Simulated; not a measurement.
All numbers below come from DFT PBE, scalar-relativistic, plane waves, PAW. All cells share a 420 eV cutoff and Γ-centred k meshes spaced about 0.3 Å⁻¹ or finer (0.25 for metals, 2π included). No spin polarisation.

Temperature and zero-point effects are left out.

Two relaxed structures of Zn₂SnO₃:

A.

```xyz
12
Lattice="5.1987 -2.8388 0.0000 5.1987 2.8388 0.0000 0.0000 0.0000 5.7629" Properties=species:S:1:pos:R:3 pbc="T T T"
Zn    6.9714    1.0040    5.7449
Zn    3.4260    1.0040    5.7449
Zn    6.9714   -1.0040    2.8635
Zn    3.4260   -1.0040    2.8635
Sn    5.1987    1.5793    2.9786
Sn    5.1987   -1.5793    0.0972
O     7.1394    0.8297    1.9849
O     3.2580    0.8297    1.9849
O     5.1987   -1.9970    2.7287
O     7.1394   -0.8297    4.8664
O     3.2580   -0.8297    4.8664
O     5.1987    1.9970    5.6101
```

B.

```xyz
12
Lattice="5.5337 0.0000 0.0000 -2.7669 4.7923 0.0000 0.0000 0.0000 6.2865" Properties=species:S:1:pos:R:3 pbc="T T T"
Zn    0.0000    0.0000    3.1432
Zn    2.7669    1.5974    1.6829
Zn    0.0000    3.1949    4.6036
Zn    0.0000    0.0000    0.0000
Sn    0.0000    3.1949    1.0032
Sn    2.7669    1.5974    5.2832
O    -0.7991    1.4155    1.7637
O     1.9405    3.3926    1.7637
O    -1.1414    4.7766    1.7637
O     3.9083    0.0158    4.5227
O     3.5659    3.3768    4.5227
O     0.8264    1.3998    4.5227
```

Question: Which would you expect to be lower, and how large is the difference?

Answer: A is lower, by 147 meV/atom. A has Zn and Sn ordered on wurtzite sites, space group Cmc2_1 (No. 36), 14.2 Å³/atom and a gap of 1.42 eV on its mesh; B has space group P-3 (No. 147), 13.9 Å³/atom and a gap of 0.80 eV. Counting O atoms around Sn and Zn (those within 1.25 times the shortest such distance or 1.15 times the sum of covalent radii; the shortest distance is added where it is long for a bond; a slash parts the counts of unlike sites), A has Zn 4, Sn 3 and B has Zn 3/6/6 from 2.4 Å, Sn 3. In A, Zn has 4 O at 2.00–2.04 Å; around Sn lie 1 O at 2.12 Å, 2 O at 2.31 Å and 1 O at 2.66 Å; around O on a site of symmetry 1 lie 3 Zn at 2.00–2.04 Å and 1 Sn at 2.31 Å; 1 more site not described. In B, around Zn on a site of symmetry -3 lie 6 O at 2.13 Å; around Sn lie 3 O at 2.09 Å and 1 Zn at 2.69 Å; O is surrounded by 1 Zn at 1.98 Å, 1 Sn at 2.09 Å, 1 Zn at 2.13 Å and 1 Zn at 2.40 Å; 2 more sites not described. Both come from trial cells of a structure search, whose lowest cell (Cm, 14.5 Å³/atom) lies 35 meV/atom below the lower of the two.

Kohn–Sham gaps at this level usually fall short of measured ones. A has imaginary phonons (to 31i cm⁻¹), so it is a saddle point at this level. A kick in its own cell came back all the same. Other cells relaxed within their symmetry can be saddle points. Some types were kept out of the candidates beforehand, so the set may lack a known form.

Charge balance makes this a tin(II) oxide, and the preference for A follows largely from how each structure accommodates Zn²⁺ and the Sn 5s² lone pair. In A every Zn keeps the compact tetrahedron familiar from ZnO, while Sn moves off the centre of its wurtzite site, leaving three shorter Sn–O bonds and a weak contact at 2.66 Å. The lone pair occupies the space on that open side.

B serves Sn about as well, with three bonds of 2.09 Å, so its penalty probably lies mainly with Zn: one site is only three-coordinate, and another is loosely held by six O at 2.40 Å. The Sn–Zn contact of 2.69 Å lies on the side of Sn away from its oxygens, which suggests lone-pair donation to the under-coordinated Zn, only partly making up for the missing oxygen.

The energies support A over B, but not A as the ground state, since the search found a lower cell. Whether any of these structures would resist separating into ZnO and SnO remains open.

Wall-clock times, where recorded: PBE cell relaxation (3 runs, 12 atoms), 2.6 to 7.5 min each on 1 to 4 threads; PBE phonon run, 59 min on 3 threads. They ran on Intel Xeon at 2.7 GHz. Launch command of the longest: `dft run input.yaml --threads 3 --pin off --max-ram 7680MiB --backend cpu --events-out ev --progress --plain --runs-dir out`. The times give a sense of scale, and aren't a controlled comparison. The hosts were shared, and the program was a development build.
